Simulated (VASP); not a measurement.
A run of VASP 6.6.1 is set up as follows.

The input INCAR:

```
PREC = Accurate
ENCUT = 520
EDIFF = 1E-7
ISMEAR = 0
SIGMA = 0.1
LREAL = False
LASPH = True
NELM = 120
ALGO = Normal
ISIF = 3
LWAVE = False
LCHARG = False
GGA = PE
IBRION = 2
NSW = 60
EDIFFG = -0.005
POTIM = 0.3
KPAR = 4
```

The input KPOINTS:

```
regular mesh
0
Gamma
  10 10 6
```

POSCAR

```
HfTe2                                   
1.0
    3.9760848894     -0.0000000000     -0.0000000000
   -1.9880424497      3.4433905230      0.0000000000
   -0.0000000000      0.0000000000      7.1733989552
  Hf              Te            
     1     2
Direct
     0.0000000000000000    0.0000000000000000    0.0000000000000000
     0.6666666699999979    0.3333333300000021    0.7533758457641790
     0.3333333300000021    0.6666666699999979    0.2466241542358210
```

Potentials or basis: VASP PAW PBE potentials, release 64 (Hf_pv, Te).

Launch:

```console
$ cat potpaw_PBE.64/Hf_pv/POTCAR potpaw_PBE.64/Te/POTCAR > POTCAR
$ mpirun -np 4 vasp_std > vasp.out
```

**Question.** What does it give for the relaxed cell?

**Answer.** a = 3.975 Å, b = 3.975 Å, c = 7.174 Å, α = 90.00°, β = 90.00°, γ = 120.00°.

**Question.** Estimate the band gap on the k mesh.

**Answer.** None (metal or under the smearing width).

**Question.** Predict the space group after relaxing (to 0.05 Å).

**Answer.** P-3m1 (No. 164).

**Question.** What does it give for the relaxed volume?

**Answer.** 32.72 Å³/atom.

Final structure:
```
Hf Te
1.0
     3.97512    0.00000    0.00000
    -1.98756    3.44256    0.00000
     0.00000    0.00000    7.17353
Hf Te
1 2
Direct
  0.00000 0.00000 0.00000
  0.66667 0.33333 0.75339
  0.33333 0.66667 0.24661
```

Caveat: this functional lacks dispersion, which binds the layers, so the pressure and a relaxed spacing across them are unreliable. Spin-orbit coupling is left out, which matters for the levels of Hf, Te.

The PBE cell relaxation behind this (3 atoms in its input) took 32 s of wall time on 4 MPI ranks of Intel Xeon Platinum 8488C (Sapphire Rapids). The host was shared, so the time is rough.
